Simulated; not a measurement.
A plane-wave DFT run (scalar-relativistic PAW potentials unless the input names others): input and command.

```yaml
crystal:
  lattice:
    - [5.5695796984, 0.0, 0.0]
    - [0.0, 5.5695796984, 0.0]
    - [0.0, 0.0, 5.5695796984]
  atoms:
    - { symbol: Be, position: [0.5, 0.0, 0.0] }
    - { symbol: Be, position: [0.0, 0.5, 0.0] }
    - { symbol: Be, position: [0.0, 0.0, 0.5] }
    - { symbol: Te, position: [0.2745985826, 0.2745985826, 0.2745985826] }
    - { symbol: Te, position: [0.2745985826, 0.7254014174, 0.7254014174] }
    - { symbol: Te, position: [0.7254014174, 0.7254014174, 0.2745985826] }
    - { symbol: Te, position: [0.7254014174, 0.2745985826, 0.7254014174] }
    - { symbol: Ir, position: [0.0, 0.0, 0.0] }
basis:
  ecutwfc: 420
kpoints:
  mp_grid: { grid: [8, 8, 8] }
hamiltonian:
  xc: pbe
scf:
  occupations: { method: methfessel_paxton, width: 1.0 }
  max_iter: 100
output:
  forces: true
  eigenvalues: true
  stress: true
```

```bash
dft run input.yaml --threads 1 --pin off --max-ram 2560MiB --backend cpu --events-out ev --progress --plain --runs-dir out
```

Abridged log:
```
Basis set: ecut = 420 eV, 3407 PW (Γ), exchange–correlation on 80×80×80 points (8 copies of the dense FFT grid, shifted against one another)
Bands: 60, of which v1, the nominal top of the filled ones, is band 44 counted from 1 (43 counted from 0)
Symmetry: 24 space group operations
k-points: 35 of 512 (time reversal used)
SCF iter   1: F=—  HF=-40133.569763 eV  |F-HF|=—  |Δ(HF+E_count)|=         —  Δρ=3.22e-3  dr2=1.20e-2  ethr=1.77e-3  ⟨swp⟩=10.8  Hψ=9978  notcnv=0
SCF iter   2: F=—  HF=-40133.571709 eV  |F-HF|=—  |Δ(HF+E_count)|=   1.95e-3  S|Δr|=    0.00e0  Δρ=1.95e-3  dr2=5.07e-3  ethr=1.38e-5  ⟨swp⟩=2.0  Hψ=2950  notcnv=0
SCF iter   3: F=—  HF=-40133.572076 eV  |F-HF|=—  |Δ(HF+E_count)|=   3.67e-4  S|Δr|=    0.00e0  Δρ=4.03e-4  dr2=5.33e-4  ethr=5.83e-6  ⟨swp⟩=2.9  Hψ=2819  notcnv=0
SCF iter   4: F=—  HF=-40133.572046 eV  |F-HF|=—  |Δ(HF+E_count)|=   3.05e-5  S|Δr|=    0.00e0  Δρ=2.51e-4  dr2=2.07e-4  ethr=6.13e-7  ⟨swp⟩=1.0  Hψ=2044  notcnv=0
SCF iter   5: F=—  HF=-40133.572026 eV  |F-HF|=—  |Δ(HF+E_count)|=   1.99e-5  S|Δr|=    0.00e0  Δρ=5.23e-5  dr2=8.93e-6  ethr=2.38e-7  ⟨swp⟩=2.0  Hψ=2608  notcnv=0
SCF iter   6: F=—  HF=-40133.571852 eV  |F-HF|=—  |Δ(HF+E_count)|=   1.74e-4  S|Δr|=    0.00e0  Δρ=2.18e-5  dr2=1.56e-6  ethr=1.03e-8  ⟨swp⟩=2.5  Hψ=3397  notcnv=0
SCF iter   7: F=—  HF=-40133.571852 eV  |F-HF|=—  |Δ(HF+E_count)|=   4.15e-8  S|Δr|=    0.00e0  Δρ=5.80e-6  dr2=1.32e-7  ethr=1.79e-9  ⟨swp⟩=2.0  Hψ=2603  notcnv=0
SCF iter   8: F=-40133.571852 eV  HF=-40133.571852 eV  |F-HF|=1.49e-9  |Δ(HF+E_count)|=   1.64e-8  S|Δr|=    0.00e0  Δρ=1.34e-6  dr2=4.75e-9  ethr=1.15e-10  ⟨swp⟩=10.1  Hψ=8475  notcnv=0
SCF 1 converged in 8 iterations: F = -40133.571852 eV  dr2 = 4.75e-9
SCF converged after 8 iterations
Stability not checked: this state was not tested for a lower state beside it, because cold or Methfessel-Paxton smearing, or corrected tetrahedra, fill the levels in a way that the test cannot read (fill_not_monotonic; see scf.lower_state_search)
Free energy (F): -40133.571852 eV
Harris-Foulkes:  -40133.571852 eV  (|F-HF|=1.49e-9)
Internal energy: -40133.113803 eV  (E = F + TS)
E sigma→0 (E₀):  -40133.457340 eV
Entropy (-TS):   -0.458050 eV (-57.256 meV/atom)
Fermi energy:    10.049524 eV
--- Forces (eV/Å), atoms counted from 1 ---
  atom   1  Be     0.00000000     0.00000000     0.00000000
  atom   2  Be     0.00000000     0.00000000     0.00000000
  atom   3  Be     0.00000000     0.00000000     0.00000000
  atom   4  Te    -0.00946748    -0.00946748    -0.00946748
  atom   5  Te    -0.00946748     0.00946748     0.00946748
  atom   6  Te     0.00946748     0.00946748    -0.00946748
  atom   7  Te     0.00946748    -0.00946748     0.00946748
  atom   8  Ir     0.00000000     0.00000000     0.00000000
--- Stress (GPa, compression-positive) ---
        0.479431       0.000000       0.000000
        0.000000       0.479431       0.000000
        0.000000       0.000000       0.479431
  P = ⅓ Tr σ = 0.4794 GPa (4.794 kbar)
```

Q: What should be changed?

A: The fault is a smearing of electronvolts (scf.occupations: {"method": "gaussian", "width": 0.1} → {"method": "methfessel_paxton", "width": 1.0}, the first being the value of the sound run). Setting it back cures it. The run converged all the same, with an energy at zero smearing 8.98 meV/atom below the reference's, pressure 0.48 GPa, largest force 0.016 eV/Å, no gap on the mesh, so convergence alone doesn't show that an input is right. A reference run on usual settings, whose relaxation ended at this geometry, converged, and the end of its own relaxation has pressure -0.01 GPa, largest force 0.003 eV/Å, no gap on the mesh.

The run took 62 s on 1 thread of Arm Neoverse N1, on a shared host, peak memory 0.53 GiB.